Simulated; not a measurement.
## Run, BePd

input.yaml

```yaml
crystal:
  lattice:
    - [2.570117, 0.0, 0.0]
    - [0.0, 2.570117, 0.0]
    - [0.0, 0.0, 3.082341]
  atoms:
    - { symbol: Be, position: [0.0, 0.0, 0.0] }
    - { symbol: Pd, position: [0.5, 0.5, 0.5] }
  symmetry: { tolerance: 0.0003 }
kpoints:
  mp_grid: { grid: [10, 10, 8], shift: [0, 0, 0] }
  band_path:
    path:
      - [0.0, 0.0, 0.0]
      - [0.0, 0.5, 0.0]
      - [0.5, 0.5, 0.0]
      - [0.0, 0.0, 0.0]
      - [0.0, 0.0, 0.5]
      - [0.0, 0.5, 0.5]
      - [0.5, 0.5, 0.5]
      - [0.0, 0.0, 0.5]
      - [0.0, 0.5, 0.0]
      - [0.0, 0.5, 0.5]
      - [0.5, 0.5, 0.0]
    npoints: 6
magnetization:
  spin_polarized: false
scf:
  occupations: { method: gaussian, width: 0.0138 }
  lower_state_search: "off"
  max_iter: 200
hamiltonian:
  pseudopotentials: { kind: paw }
  xc: pbe
basis:
  ecutwfc: 420
  fft_grid_basis: typed
output:
  forces: true
  stress: true
  eigenvalues: true
  bader: true
  populations: true
  elf: true
  write_potential: true
  volumetric_format: npy
  dos:
    e_range: [-12, 8]
    de: 0.05
    projected: { site_lists: { Be: [Be], Pd: [Pd] } }
checkpoint:
  read: saved_state
```

The run starts from an earlier solution of this cell. 

Output (shortened):

```
Free energy (F): -7066.4342 eV
Harris-Foulkes:  -7066.4342 eV  (|F-HF|=2.91e-11)
Internal energy: -7066.4342 eV  (E = F + TS)
E sigma→0 (E₀):  -7066.4342 eV
Entropy (-TS):    0.0000 eV (-0.020 meV/atom)
Fermi energy:    18.6831 eV
--- Per-component energies (eV) ---
  E_band       = -156.9240
  E_kinetic    = 539.0334
  E_local      = -2132.3995  (includes V_loc(G=0)·N_el)
  E_nonlocal   = 220.0242
  E_hartree    = 891.6429
  E_xc         = -191.1771
  E_vxc        = -236.1796  (∫ρ·V_xc dr)
  E_paw        = -3809.5523  (= ΣΔE_a)
  E_vpaw       = -330.6885  (= ΣTr[D̂ρ^β])
  E_aug_tail   = 0.0002  (compensation charges beyond the density's cutoff)
  E_ewald      = -2584.0060
  E_smearing   =  0.0000  (= −TS)
--- Stress (GPa, compression-positive) ---
       38.4029       0.0000       0.0000
        0.0000      38.4029       0.0000
        0.0000       0.0000       9.4495
  P = ⅓ Tr σ = 28.7518 GPa (287.518 kbar)
--- Löwdin populations: 2 sites ---
  site symbol       q [e]
     0     Be      1.3870
     1     Pd     17.5915
  spilling = 0.0511 (of n_electrons = 20.0000)
--- Bader charges: 2 sites ---
  site symbol  charge [e]  shift [e]
     0     Be      1.4856     0.0002
     1     Pd     -1.4856     0.0002
```

Origin: a known structure type with other elements, at an estimated volume, so it need not be a known compound. Caveats: atoms or cell far from equilibrium.

Run time: the run behind this (2 atoms in its input) needed 15 s (wall time) on one thread (processor not recorded). The program was a development build.
